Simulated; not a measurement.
The calculation used DFT PBE, scalar-relativistic, plane waves, PAW. Settings of the last relaxation (12-atom cell): 420 eV, 6×6×4 k points, Gaussian smearing of 0.02 eV, no spin polarisation.

Energies over the elements count from the elements' standard structures at the same level (O₂ as a molecule), with no fitted energy shifts.

Problem. Find a candidate tetragonal wide-gap insulator made of Ge, O and Si, with a gap near 5.0 eV, a formation energy near −2.48 eV/atom and about 16 Å³ per atom, in a cell of 12 atoms.

Solution. Si3GeO8, space group P-4 (No. 81). Si on a site of symmetry -4 is surrounded by 4 O at 1.63 Å; around Si on a site of symmetry 2 lie 4 O at 1.63 Å; around Ge lie 4 O at 1.75 Å; around O on its first site lie 2 Si at 1.63 Å; 1 more site not described.

```
CELL_PARAMETERS angstrom
5.01568 0.00000 0.00000
0.00000 5.01568 0.00000
0.00000 0.00000 7.47366
ATOMIC_POSITIONS crystal
Si 0.00000 0.00000 0.50000
Si 0.50000 0.00000 0.74230
Si 0.00000 0.50000 0.25770
Ge 0.50000 0.50000 0.00000
O 0.74913 0.89618 0.62046
O 0.24106 0.38038 0.13490
O 0.61962 0.24106 0.86510
O 0.10382 0.74913 0.37954
O 0.38038 0.75894 0.86510
O 0.89618 0.25087 0.37954
O 0.25087 0.10382 0.62046
O 0.75894 0.61962 0.13490
```

The volume per atom is 15.67 Å³ and the density is 2.52 g/cm³. The energy over the elements is −2.476 eV/atom. The gap on the 6×6×4 mesh of the 12-atom cell is 5.03 eV.

The cell was found from a structure generator's guess, not taken from experiment. Other answers may fit too; this one was computed.

Kohn–Sham gaps at this level usually fall short of measured ones. This cell was reached by moving the atoms of another relaxed cell at random and relaxing again, last within the group found; it had no such test of its own.

Wall time of the runs with 12 atoms in the input, where recorded: PBE single point, 5.4 s; PBE cell relaxation, 44 s. They ran on one thread of AMD EPYC 9R45 (Zen 5). Launch command: `dft run input.yaml --threads 1 --pin off --max-ram 2560MiB --backend cpu --events-out ev --progress --plain --runs-dir out`. Each time covers all that its run computed. The hosts were shared, and the program was a development build.
